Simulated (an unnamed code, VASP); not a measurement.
# InP in VASP and in the unnamed code

```
In P
1.0
     0.00000    2.57080    2.57080
     2.57080    0.00000    2.57080
     2.57080    2.57080    0.00000
In P
1 1
Direct
  0.00000 0.00000 0.00000
  0.50000 0.50000 0.50000
```

Alike in both runs: task relaxation of cell and atoms; functional PBE; k mesh 13 × 13 × 13; occupations fermi-dirac, width 0.1 eV; no spin polarisation.

|  | VASP | unnamed code |
| --- | --- | --- |
| version | VASP 6.6.1 | unnamed code |
| potentials or method | VASP PAW PBE potentials, release 64 (In_d, P) | PAW with the unnamed code's default frozen-core files, scalar-relativistic |
| plane-wave cutoff (eV) | 600 | 420 |
| valence electrons in the cell | 18 | 18 |

|  | VASP | unnamed code | unnamed code less VASP |
| --- | --- | --- | --- |
| relaxed volume (Å³/atom) | 21.26 | 21.27 | +0.006 |
| relaxed cell length with the largest relative difference (Å) | 3.918 | 3.918 | +0.0004 |
| energy change over the relaxation (meV/atom) | -303 | -304 | -0.8 |

Caveats: the volume moved by over 15 % (VASP).

Cost of the runs:

- unnamed code: 20 s of wall time on 1 thread of an Arm Neoverse V1, started by `dft run input.yaml --threads 1 --pin off --max-ram 3584MiB --backend cpu --events-out ev --progress --plain --runs-dir out`.

Each run was timed once on a host shared with other jobs, which can slow it. The unnamed code's time covers its whole relaxation, of 8 steps. The unnamed code was a development build.
